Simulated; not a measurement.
# Calculated ¹⁷O NMR of the central transition for InBiO₃

Cell: a COD entry, its atoms then relaxed with PBE in this cell.

Space group Pna2_1 (No. 33); a = 5.9546, b = 5.6018, c = 8.3863 Å.

```csv
site,Wyckoff,site symmetry,x,y,z
In,4a,1,0.9978,0.4997,0.0167
Bi,4a,1,0.0575,0.9987,0.7893
O9,4a,1,0.2088,0.1953,0.4358
O13,4a,1,0.3407,0.6563,0.5296
O17,4a,1,0.9514,0.3850,0.7582
```

One atom of each set is listed.

The numbers come from a DFT calculation (r2SCAN, plane waves and PAW, scalar-relativistic, 500 eV cutoff, Γ-centred 4×4×3 k-points, Fermi–Dirac smearing 0.02 eV).

¹⁷O has I = 5/2 and Q = -25.58 mb (Pyykkö 2018); at 23.5 T its Larmor frequency is ν₀ = 135.7 MHz. Only the quadrupole interaction is simulated: positions count from each site's isotropic chemical shift, and J coupling is left out, as are shift anisotropy and dipolar coupling, which fast spinning averages.

(1) What does the ¹⁷O spectrum (fast magic-angle spinning) show for each site?

Results:

(1) 

```csv
site,first shell,C_Q (MHz),η,P_Q (MHz),δ_QIS (ppm),breadth (kHz)
O9,"2 In at 2.17–2.21 Å, 2 Bi at 2.28–2.52 Å; also 1 Bi at 3.29 Å",2.19,0.62,2.33,-1.77,0.555
O13,"2 In at 2.15–2.20 Å, 1 Bi at 2.28 Å; also 1 Bi at 2.68 Å",3.56,0.20,3.58,-4.19,1.28
O17,"2 In at 2.15–2.28 Å, 2 Bi at 2.27–2.45 Å",2.50,0.72,2.70,-2.38,0.741
```

δ_QIS = −(ν_Q²/30ν₀²)[I(I+1) − 3/4](1 + η²/3) × 10⁶ ppm with ν_Q = 3|C_Q|/[2I(2I−1)]; it falls as 1/B₀² in ppm, and the breadth as 1/B₀ in kHz.

At O13 V_zz stands upright on the plane through its three neighbours (within 12°).

The largest force is 0.3 eV/Å, so the atoms aren't at the calculated equilibrium and relaxing them would move these values. Without spin–orbit coupling the gradients at and beside Bi can be off by some per cent, at some sites by more. The database positions were far from equilibrium, so the relaxed structure may not be the compound's real one.

Timing: the run behind this (20 atoms in its input) took 2.5 min (wall time) on one thread of Arm Neoverse V2. Launch command: `dft run input.yaml --threads 1 --pin off --max-ram 3072MiB --backend cpu --events-out ev --progress --plain --runs-dir out`. The host was shared with other jobs. The program was a development build.
